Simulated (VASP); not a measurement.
# PbS2 (R3m) in VASP: notebook

Aim: see how the results for PbS2 move with the level of theory and the settings. Levels: HSE06, PBE. Tasks: single point.

Everything below comes from runs of VASP 6.6.1. Logs are shortened: lines on timing, memory, paths and dates and some standing lists are left out, and cuts for length are marked.

## (1) Starting point

It takes space group R3m (No. 160, trigonal). Conventional cell: a = 3.831 Å, b = 3.831 Å, c = 16.217 Å, α = 90.00°, β = 90.00°, γ = 120.00°. Around Pb (site symmetry 3m) lie 6 S at 2.76 to 2.80 Å. Around S (site symmetry 3m) lie 3 Pb at 2.80 Å and 3 S at 3.01 Å. Around S (site symmetry 3m) lie 3 Pb at 2.76 Å and 3 S at 3.01 Å.

The cell was built by a generator and needn't be a form met in nature.

## (2) Single point, HSE06

The input, POSCAR:

```
PbS2
1.0
    1.9156248489      1.1059865221      5.4056713763
   -1.9156248489      1.1059865221      5.4056713763
    0.0000000000     -2.2119730443      5.4056713763
Pb S
1 2
Direct
   -0.0012367131     -0.0012367131     -0.0012367131
    0.4378043362      0.4378043362      0.4378043362
    0.2300990436      0.2300990436      0.2300990436
```

The input, INCAR.step1:

```
SYSTEM = PbS2
ALGO = Normal
EDIFF = 1E-5
ENCUT = 520
GGA = PE
ISIF = 2
ISMEAR = -1
LASPH = .True.
LCHARG = .False.
LREAL = .False.
LWAVE = .True.
NBANDS = 20
NELM = 100
PREC = Accurate
SIGMA = 0.02
```

The input, INCAR.step2:

```
SYSTEM = PbS2
ALGO = Normal
EDIFF = 1E-6
ENCUT = 520
GGA = PE
HFSCREEN = 0.2079
ISIF = 2
ISMEAR = -1
ISTART = 1
LASPH = .True.
LCHARG = .False.
LHFCALC = .True.
LREAL = .False.
LWAVE = .False.
NBANDS = 20
NELM = 100
PREC = Accurate
PRECFOCK = Normal
SIGMA = 0.02
```

The input, KPOINTS:

```
k-points
0
Gamma
  4 4 4
  0 0 0
```

Potentials or basis: VASP PAW PBE potentials, release 64 (Pb_d, S).

The run is started by

```console
$ cat potpaw_PBE.64/Pb_d/POTCAR potpaw_PBE.64/S/POTCAR > POTCAR
$ cp INCAR.step1 INCAR
$ mpirun -np 1 vasp_std > vasp.out
$ cp INCAR.step2 INCAR
$ mpirun -np 1 vasp_std > vasp.out
```

OUTCAR:

```text
SYSTEM = PbS2
   EDIFF = 1E-6
   ENCUT = 520
   GGA = PE
   HFSCREEN = 0.2079
   ISIF = 2
   ISMEAR = -1
   ISTART = 1
   LASPH = .True.
   LHFCALC = .True.
   LREAL = .False.
   NELM = 100
   PREC = Accurate
   PRECFOCK = Normal

 ion  position               nearest neighbor table
   1  0.999  0.999  0.999-   3 2.76   3 2.76   3 2.76   2 2.80   2 2.80   2 2.80
   2  0.438  0.438  0.438-   1 2.80   1 2.80   1 2.80
   3  0.230  0.230  0.230-   1 2.76   1 2.76   1 2.76

  LATTYP: Found a trigonal (rhomboedric) cell.
 ALAT       =     5.8407283602
 COS(alpha) =     0.7848621113

  Lattice vectors:

 A1 = (   1.9156248489,   1.1059865221,   5.4056713763)
 A2 = (  -1.9156248489,   1.1059865221,   5.4056713763)
 A3 = (   0.0000000000,  -2.2119730443,   5.4056713763)

Analysis of symmetry for initial positions (statically):
=====================================================================
 Subroutine PRICEL returns:
 Original cell was already a primitive cell.

 Routine SETGRP: Setting up the symmetry group for a
 trigonal (rhombohedral) supercell.

 Subroutine GETGRP returns: Found  6 space group operations
 (whereof  6 operations were pure point group operations)
 out of a pool of 12 trial point group operations.

The static configuration has the point symmetry C_3v.

Analysis of symmetry for dynamics (positions and initial velocities):
=====================================================================
 Subroutine PRICEL returns:
 Original cell was already a primitive cell.

 Routine SETGRP: Setting up the symmetry group for a
 trigonal (rhombohedral) supercell.

 Subroutine GETGRP returns: Found  6 space group operations
 (whereof  6 operations were pure point group operations)
 out of a pool of 12 trial point group operations.

The dynamic configuration has the point symmetry C_3v.

 Subroutine INISYM returns: Found  6 space group operations
 (whereof  6 operations are pure point group operations),
 and found     1 'primitive' translations

----------------------------------------------------------------------------------------

                                     Primitive cell

  volume of cell :      68.7165

[... 81 lines left out ...]
   NSW    =      0    number of steps for IOM
   IBRION =     -1    ionic relax: 0-MD 1-quasi-New 2-CG
   NFREE  =      0    steps in history (QN), initial steepest desc. (CG)
   ISIF   =      2    stress and relaxation
   ISYM   =      3    0-nonsym 1-usesym 2-fastsym
   POTIM  = 0.5000    time-step for ionic-motion
   TEBEG  =    0.0;   TEEND  =   0.0 temperature during run
   PSTRESS=    0.0 pullay stress
   NELECT =      26.0000    total number of electrons
   NUPDOWN=      -1.0000    fix difference up-down
   EMIN   =  10.00;   EMAX   =-10.00  energy-range for DOS
   EFERMI =   0.00;   METHOD = LEGACY
   ISMEAR =    -1;   SIGMA  =   0.02  broadening in eV -4-tet -1-fermi 0-gaus
   EFERMI_NEDOS =   21; number of points for ismear=-14 and -15
   IALGO  =     38    algorithm
   IMIX   =      1    mixing-type and parameters
     AMIX     =   0.40;   BMIX     =  1.00
     AMIX_MAG =   1.60;   BMIX_MAG =  1.00
  volume/ion in A,a.u.               =      22.91       154.57
  Fermi-wavevector in a.u.,A,eV,Ry     =   1.184074  2.237576 19.075797  1.402031
  Thomas-Fermi vector in A             =   2.320296
   LORBIT       =      0    0 simple, 1 ext, 2 COOP (PROOUT), +10 PAW based schemes
   GGA     = PE    functional components
   LHFCALC =     T    Hartree Fock is set to
   PRECFOCK=normal    Normal, Fast or Accurate (Low or Medium for compatibility)
   ENCUT4O =  -1.0   cutoff for four orbital integrals eV
   NKREDX  =     1    reduce k-point grid by
   NKREDY  =     1    reduce k-point grid by
   NKREDZ  =     1    reduce k-point grid by
   AEXX    =    0.2500 exact exchange contribution
   HFSCREEN=    0.2079 screening length (either q_TF or 0.3 A-1)
   HFSCREENC=   0.2079 screening length for correlation (either q_TF or 0.3 A-1)
   ENCUTFOCK=  -1.0 apply spherical cutoff to Coloumb kernel
   IVDW    =     0    specifies the selected vdW correction
   LEPSILON=     F    determine dielectric tensor
   LRPA    =     F    only Hartree local field effects (RPA)
 non-spin polarized calculation
  energy-cutoff  :      520.00
  volume of cell :       68.72
 maximum number of plane-waves:      1858
 NGX is ok and might be reduce to    48
  NGX = 36; NGY = 36; NGZ = 36

 number of electron      26.0000000 magnetization

 Free energy of the ion-electron system (eV)
  ---------------------------------------------------
  ext. energy  EPLUGINS =         0.00000000
  ---------------------------------------------------
  free energy    TOTEN  =       -13.55027631 eV

  energy without entropy =      -13.54850227  energy(sigma->0) =      -13.54938929

 E-fermi :   5.2967     XC(G=0):  -8.2611

 val. band max:        5.2648046336   @ k =  -0.2500   0.2500   0.2500
 cond. band min:       5.4173769851   @ k =  -0.2500   0.2500   0.0000
 fundamental gap:      0.1525723516
 Fermi energy:         5.2966806716

 k-point     1 :       0.0000    0.0000    0.0000
  band No.  band energies     occupation
      1     -13.2390      2.00000
      2     -13.2390      2.00000
      3     -13.1653      2.00000
      4     -13.1376      2.00000
      5     -13.1376      2.00000
      6     -10.5821      2.00000
[... 288 lines left out ...]
     19      14.5807      0.00000
     20      14.5807      0.00000

------------------------ aborting loop because EDIFF is reached ----------------------------------------

  FORCE on cell =-STRESS in cart. coord.  units (eV):
  Direction    XX          YY          ZZ          XY          YZ          ZX
  --------------------------------------------------------------------------------------
  -------------------------------------------------------------------------------------
  Total        0.2427350      0.2427350     -1.1726187      0.0000000      0.0000000     -0.0000000
  in kB        5.6595493      5.6595493    -27.3404838      0.0000000      0.0000000     -0.0000000
  external PRESSURE =      -5.3404617 kB  Pullay stress =       0.0000000 kB

 VOLUME and BASIS-vectors are now :
 -----------------------------------------------------------------------------
  energy-cutoff  :      520.00
  volume of cell :       68.72
      direct lattice vectors                 reciprocal lattice vectors
     1.915624849  1.105986522  5.405671376     0.261011440  0.150695025  0.061663633
    -1.915624849  1.105986522  5.405671376    -0.261011440  0.150695025  0.061663633
     0.000000000 -2.211973044  5.405671376     0.000000000 -0.301390050  0.061663633

 POSITION                                       TOTAL-FORCE (eV/Angst)
 -----------------------------------------------------------------------------------
      0.00000     -0.00000     16.19696         0.000000     -0.000000      0.091744
      0.00000     -0.00000      7.09988         0.000000      0.000000     -0.206862
      0.00000     -0.00000      3.73152         0.000000     -0.000000      0.115118
 -----------------------------------------------------------------------------------
    total drift:                                0.000006      0.000005      0.000265

  FREE ENERGIE OF THE ION-ELECTRON SYSTEM (eV)
  ---------------------------------------------------
  free  energy   TOTEN  =       -13.5502763052 eV

  energy  without entropy=      -13.5485022733  energy(sigma->0) =      -13.54938929
```

OUTCAR.step1:

```text
SYSTEM = PbS2
   EDIFF = 1E-5
   ENCUT = 520
   GGA = PE
   ISIF = 2
   ISMEAR = -1
   LASPH = .True.
[... 511 lines left out ...]
      0.00000     -0.00000     16.19696         0.000000     -0.000000      0.116946
      0.00000     -0.00000      7.09988         0.000000     -0.000000      0.109322
      0.00000     -0.00000      3.73152         0.000000      0.000000     -0.226268
 -----------------------------------------------------------------------------------
    total drift:                                0.000000      0.000000      0.000506

  FREE ENERGIE OF THE ION-ELECTRON SYSTEM (eV)
  ---------------------------------------------------
  free  energy   TOTEN  =       -11.2092056381 eV

  energy  without entropy=      -11.2070798124  energy(sigma->0) =      -11.20814273
```

OSZICAR.step1:

```text
N       E                     dE             d eps       ncg     rms          rms(c)
DAV:   1     0.225568950188E+03    0.22557E+03   -0.12008E+04   520   0.131E+03
DAV:   2     0.968910773010E+01   -0.21588E+03   -0.20781E+03   572   0.349E+02
DAV:   3    -0.108832993810E+02   -0.20572E+02   -0.20175E+02   668   0.111E+02
DAV:   4    -0.115273482259E+02   -0.64405E+00   -0.64296E+00   648   0.200E+01
DAV:   5    -0.115516489907E+02   -0.24301E-01   -0.24297E-01   748   0.416E+00    0.738E+00
DAV:   6    -0.112183491337E+02    0.33330E+00   -0.85887E-01   792   0.101E+01    0.497E+00
DAV:   7    -0.112077993936E+02    0.10550E-01   -0.15567E-01   632   0.229E+00    0.176E+00
DAV:   8    -0.112088771743E+02   -0.10778E-02   -0.17549E-02   676   0.117E+00    0.351E-01
DAV:   9    -0.112090998410E+02   -0.22267E-03   -0.15018E-03   616   0.266E-01    0.131E-01
DAV:  10    -0.112091568450E+02   -0.57004E-04   -0.37739E-04   640   0.117E-01    0.523E-02
DAV:  11    -0.112092059535E+02   -0.49108E-04   -0.77967E-05   600   0.573E-02    0.220E-02
DAV:  12    -0.112092056381E+02    0.31537E-06   -0.50479E-06   400   0.162E-02
   1 F= -.11209206E+02 E0= -.11208143E+02  d E =-.212583E-02
```

It took 47 min on 1 thread of AMD EPYC 9R45 (Zen 5), shared host; peak memory 0.4 GiB.

What came out:

| Item | Value |
| --- | --- |
| Free energy | -13.5503 eV |
| Pressure | -0.5 GPa |
| Largest force | 0.207 eV/Å |
| Band gap on the k mesh | none (metal or under the smearing width) |

Forces in eV/Å, atoms in the order of the input:
```
Pb   0.000  0.000  0.092
S    0.000  0.000 -0.207
S    0.000  0.000  0.115
```

Levels at points of the mesh, in eV from the Fermi level:
```tsv
k point	band 9	band 10	band 11	band 12	band 13	band 14	band 15	band 16	band 17	band 18
(0.00, 0.00, 0.00)	-1.70	-1.70	-1.32	-1.32	-1.07	-0.66	5.35	5.40	5.40	9.25
(0.50, 0.00, 0.00)	-5.46	-3.16	-2.53	-2.36	-2.18	0.51	2.82	5.38	6.60	9.59
(0.50, 0.50, 0.00)	-5.63	-3.61	-3.28	-2.19	-0.58	1.11	4.02	4.86	5.49	7.06
(0.50, 0.50, 0.50)	-3.18	-2.19	-2.19	-0.63	-0.63	1.45	4.32	5.01	5.01	6.50
```

Caveat: the k mesh is coarse (spacing up to 0.48 Å⁻¹), so the values aren't converged, least of all with exact exchange; the PAW data sets were made with another functional, which shifts forces and pressure a little.

## (3) Single point, PBE

The input, INCAR:

```
SYSTEM = PbS2
PREC = Accurate
ENCUT = 520
EDIFF = 1E-7
ISMEAR = -1
SIGMA = 0.02
LREAL = .False.
LASPH = .True.
NELM = 100
ALGO = Normal
ISIF = 2
LWAVE = .False.
LCHARG = .False.
GGA = PE
NBANDS = 20
```

The input, KPOINTS:

```
regular mesh
0
Gamma
  6 6 6
  0 0 0
```

POSCAR is that of step 2.

Potentials or basis: VASP PAW PBE potentials, release 64 (Pb_d, S).

The run is started by

```console
$ cat potpaw_PBE.64/Pb_d/POTCAR potpaw_PBE.64/S/POTCAR > POTCAR
$ mpirun -np 1 vasp_std > vasp.out
```

Run time: 66 s. Hardware: 1 thread of AMD EPYC 9R45 (Zen 5), shared host; peak memory 0.28 GiB.

It converged, with:

```
Free energy            : -11.2374 eV
Pressure               : 2.4 GPa
Largest force          : 0.195 eV/Å
Band gap on the k mesh : none (metal or under the smearing width)
```

Forces in eV/Å, atoms in the order of the input:
```
Pb   0.000  0.000  0.047
S    0.000  0.000  0.149
S    0.000  0.000 -0.195
```

Stress tensor (GPa, compression positive):
```
2.44 0.00 0.00
0.00 2.44 0.00
0.00 0.00 2.18
```

Levels at points of the mesh, in eV from the Fermi level:
| k point | band 10 | band 11 | band 12 | band 13 | band 14 | band 15 | band 16 | band 17 |
| --- | --- | --- | --- | --- | --- | --- | --- | --- |
| (0.00, 0.00, 0.00) | -1.37 | -1.20 | -1.03 | -1.03 | -0.66 | 4.58 | 4.69 | 4.69 |
| (0.50, 0.00, 0.00) | -2.80 | -2.11 | -2.02 | -1.99 | 0.33 | 2.31 | 4.66 | 5.73 |
| (0.50, 0.50, 0.00) | -3.10 | -2.94 | -1.93 | -0.38 | 0.80 | 3.41 | 4.20 | 4.77 |
| (0.50, 0.50, 0.50) | -1.81 | -1.81 | -0.41 | -0.41 | 1.06 | 3.66 | 4.34 | 4.34 |
